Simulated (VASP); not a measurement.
# KI: convergence, mode Grüneisen parameters at the zone centre

KI, Fm-3m (no. 225), 2 atoms in the cell. PBEsol, mode Grueneisen parameters; PAW potentials I, K_sv (PBE set). VASP 6.6.1.

Wanted: mode Grüneisen parameters within 0.05.

Geometry: relaxed with this functional.

The series start from Volume step (share): 0.01; Plane-wave cutoff (eV): 340; k mesh: 6x6x6; SCF threshold (eV): 1e-7; Precision mode: Accurate. Each series keeps the choices made before it, and each single choice may use up half of a tolerance. Times cover all steps of a run.

## Volume step (share)

| Volume step (share) | Mode Grüneisen parameters, largest deviation | Time (s) |
|---|---|---|
| 0.01 | 0.000 | 62 |
| 0.003 | 0.016 | 57 |
| 0.03 | 0.007 | 69 |
| 0.06 | 0.038 | 64 |

Chosen: 0.01; no other choice that stays within half of the tolerance saves 30 % of the time.

## Plane-wave cutoff (eV)

| Plane-wave cutoff (eV) | Mode Grüneisen parameters, largest deviation | Time (s) |
|---|---|---|
| 260 | 0.021 | 53 |
| 300 | 0.022 | 50 |
| 340 | 0.031 | 62 |
| 390 | 0.031 | 51 |
| 470 (reference) | 0.000 | 74 |

Chosen: 470; the next looser run is off by more than half of the tolerance, so convergence isn't shown beyond this value.

## k mesh

| k mesh | Mode Grüneisen parameters, largest deviation | Time (s) |
|---|---|---|
| 4x4x4 | 0.003 | 49 |
| 6x6x6 | 0.001 | 74 |
| 8x8x8 (reference) | 0.000 | 122 |

Chosen: 4x4x4, the loosest value from which every tighter one stays within half of the tolerance.

## SCF threshold (eV)

| SCF threshold (eV) | Mode Grüneisen parameters, largest deviation | Time (s) |
|---|---|---|
| 0.0001 | 0.040 | 33 |
| 1e-5 | 0.021 | 33 |
| 1e-6 | 0.041 | 41 |
| 1e-7 | 0.001 | 49 |
| 1e-8 (reference) | 0.000 | 56 |

Chosen: 1e-7.

## Precision mode

| Precision mode | Mode Grüneisen parameters, largest deviation | Time (s) |
|---|---|---|
| Accurate | 0.000 | 49 |
| Normal | 0.027 | 32 |
| Single | 0.141 | 33 |

Chosen: Accurate.

## All choices together

| Input | Mode Grüneisen parameters, largest deviation | Time (s) |
|---|---|---|
| program defaults, k mesh 4x4x4 (naive) | 0.245 | 13 |
| chosen settings | 0.003 | 49 |
| reference settings throughout | 0.000 | 120 |

The chosen settings stay within the tolerance of the reference run, but the reference itself isn't shown to be converged in: Plane-wave cutoff (eV).

Values of the reference run: Mode Grüneisen parameters: 2.407, 2.407, 2.407.

## The input

INCAR:
```
SYSTEM = KI
  PREC = Accurate
  ENCUT = 470
  EDIFF = 1E-7
  ISMEAR = 0
  SIGMA = 0.02
  LREAL = .False.
  LASPH = .True.
  ALGO = Normal
  NELM = 120
  LWAVE = .False.
  LCHARG = .False.
  GGA = PS
  KPAR = 2
  IBRION = 6
  NFREE = 2
  POTIM = 0.015
  NSW = 1
  ISIF = 2
```

KPOINTS:
```
Automatic mesh
0
Gamma
  4 4 4
  0 0 0
```

POSCAR.step1:
```
IK
 1.0000000000000000
     0.0000000000000000    3.4957958663412940    3.4957958663412940
     3.4957958663412940    0.0000000000000000    3.4957958663412940
     3.4957958663412940    3.4957958663412940    0.0000000000000000
 I   K
   1   1
Direct
  0.5000000000000000  0.5000000000000000  0.4999999999999999
  0.0000000000000000  0.0000000000000000 -0.0000000000000000
```

POSCAR.step2:
```
IK
 1.0000000000000000
     0.0000000000000000    3.5075268128724408    3.5075268128724408
     3.5075268128724408    0.0000000000000000    3.5075268128724408
     3.5075268128724408    3.5075268128724408    0.0000000000000000
 I   K
   1   1
Direct
  0.5000000000000001  0.4999999999999999  0.4999999999999998
  0.0000000000000000  0.0000000000000000 -0.0000000000000000
```

POSCAR.step3:
```
IK
 1.0000000000000000
     0.0000000000000000    3.5191798114762833    3.5191798114762833
     3.5191798114762833    0.0000000000000000    3.5191798114762833
     3.5191798114762833    3.5191798114762833    0.0000000000000000
 I   K
   1   1
Direct
  0.5000000000000000  0.4999999999999999  0.4999999999999999
  0.0000000000000000  0.0000000000000000 -0.0000000000000000
```

Commands (each step's output is kept before the next begins):
```
cat potpaw_PBE.64/I/POTCAR potpaw_PBE.64/K_sv/POTCAR > POTCAR
cp POSCAR.step1 POSCAR
mpirun -np 2 vasp_std > vasp.out
rm WAVECAR CHG
cp POSCAR.step2 POSCAR
mpirun -np 2 vasp_std > vasp.out
rm WAVECAR CHG
cp POSCAR.step3 POSCAR
mpirun -np 2 vasp_std > vasp.out
```

Limits: the long-range field of polar modes isn't in these frequencies, so the longitudinal modes come out as transverse ones; the cell was relaxed beforehand at a higher cutoff and on a dense mesh; whether these settings would do for relaxing it wasn't tried.

The chosen input took VASP 6.6.1 49 s on 2 cores (Intel Xeon 6975P-C (Granite Rapids)), a shared host.
